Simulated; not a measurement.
All numbers below come from an electronic-structure code, DFT PBE, scalar-relativistic, plane waves, PAW. All cells share a 420 eV cutoff and Γ-centred k meshes spaced at most about 0.3 Å⁻¹ (about 0.25 or finer for metals, 2π included). No spin polarisation.

These are static total energies at zero pressure.

Question: Which of these relaxed structures of Ta2SiO3 is the lowest in energy?
A.

```
CELL_PARAMETERS angstrom
5.01499 0.00000 0.00000
-0.12254 5.05752 0.00000
-0.09162 -0.05485 6.78120
ATOMIC_POSITIONS crystal
Ta 0.72240 0.00923 0.80292
Ta 0.28049 0.50256 0.79876
Ta 0.27760 0.99077 0.19708
Ta 0.71951 0.49744 0.20123
Si 0.50269 0.75104 0.50627
Si 0.49732 0.24896 0.49373
O 0.99536 0.26220 0.73340
O 0.01085 0.76524 0.84424
O 0.49167 0.24894 0.98459
O 0.00464 0.73780 0.26660
O 0.98915 0.23476 0.15576
O 0.50833 0.75106 0.01541
```

B.

```
CELL_PARAMETERS angstrom
2.43130 1.40371 4.80004
-2.43130 1.40371 4.80004
0.00000 -2.80743 4.80004
ATOMIC_POSITIONS crystal
Ta 0.74616 0.74616 0.74616
Ta 0.25384 0.25384 0.25384
Si 0.00000 0.00000 0.00000
O 0.00000 0.50000 0.00000
O 0.50000 0.00000 0.00000
O 0.00000 0.00000 0.50000
```

Answer: A. The other, B, lies 0.67 eV/atom higher. Forms: A P-1; B R-3m. A holds Si–Si chains (shortest 2.52 Å); in B the shortest Si–Si distance is 4.86 Å. Both come from invented guesses.

Spin–orbit coupling, which can matter for Ta, is left out. Cells relaxed within their symmetry can be saddle points. Some candidate types were left out of the draw beforehand, so a known form may be missing.
